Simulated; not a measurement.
# CuInTe2: a single-point run

Wanted: a converged single-point run for CuInTe2, and a check of what comes out. The structure is shown as the input types it. The cell is built on a prototype (ordering on zincblende) and needn't be the phase found in nature.

Program: an electronic-structure code. Level of theory: density functional or hybrid calculation with the settings of its input, plane waves (as first typed). These are calculated values, not measurements.

3 further runs of the same task are left out: 1 for a known fault of the program, 2 that didn't finish.

## (1) The structure to begin with

It takes space group P-4m2 (No. 115, tetragonal). Conventional cell: a = 4.419 Å, b = 4.419 Å, c = 6.222 Å, α = 90.00°, β = 90.00°, γ = 90.00°. Around Cu (site symmetry -4m2) lie 4 Te at 2.59 Å. Around Te (site symmetry 2mm) lie 2 Cu at 2.59 Å and 2 In at 2.82 Å. Around In (site symmetry -4m2) lie 4 Te at 2.82 Å.

As a file:

```cif
data_structure
_symmetry_space_group_name_H-M 'P 1'
_symmetry_Int_Tables_number 1
_cell_length_a 4.4193
_cell_length_b 4.4193
_cell_length_c 6.2224
_cell_angle_alpha 90.000
_cell_angle_beta 90.000
_cell_angle_gamma 90.000
_cell_volume 121.53
loop_
_atom_site_label
_atom_site_type_symbol
_atom_site_fract_x
_atom_site_fract_y
_atom_site_fract_z
_atom_site_occupancy
Cu1 Cu 0.00000 0.00000 0.00000 1
Te1 Te 0.00000 0.50000 0.21765 1
In1 In 0.50000 0.50000 0.50000 1
Te2 Te 0.50000 0.00000 0.78235 1
```

## (2) Running it

Input file input.yaml:

```yaml
crystal:
  lattice:
    - [4.4193155442, 0.0, 0.0]
    - [0.0, 4.4193155442, 0.0]
    - [0.0, 0.0, 6.2224260304]
  atoms:
    - { symbol: Cu, position: [0.0, 0.0, 0.0] }
    - { symbol: Te, position: [0.0, 0.5, 0.2176542717] }
    - { symbol: In, position: [0.5, 0.5, 0.5] }
    - { symbol: Te, position: [0.5, 0.0, 0.7823457283] }
kpoints:
  mp_grid: { grid: [4, 4, 4] }
hamiltonian:
  xc: pbe
scf:
  occupations: { method: fermi_dirac, width: 0.02 }
  n_extra_bands: 5
  max_iter: 59
output:
  forces: true
  stress: true
  eigenvalues: true
basis:
  ecutwfc: 160
```

Started as:

```
$ dft run input.yaml --threads 4 --pin off --max-ram 3686MiB --backend cpu --events-out ev --progress --plain --runs-dir out
```

What happens when this is run?

This run ends as converged, with warnings (cutoff below recommended). Its log warns: «basis.ecutwfc = 160 eV is below the records' recommended 420 eV ...»

The suspect setting: basis.ecutwfc is 160. The basis cutoff is far too low: the plane waves can't represent the orbitals near the cores. The potentials' recommended cutoff is 420 eV.

Run again and compare: delete basis.ecutwfc (the default then holds).

Cost: of two timed runs behind this (inputs of 4 atoms), the shorter took 0.96 s of wall time and the longer 1.9 s, on 4 threads of Arm Neoverse V1. For example: PBE single point, 1.9 s. The hosts were shared, and the program was a development build.
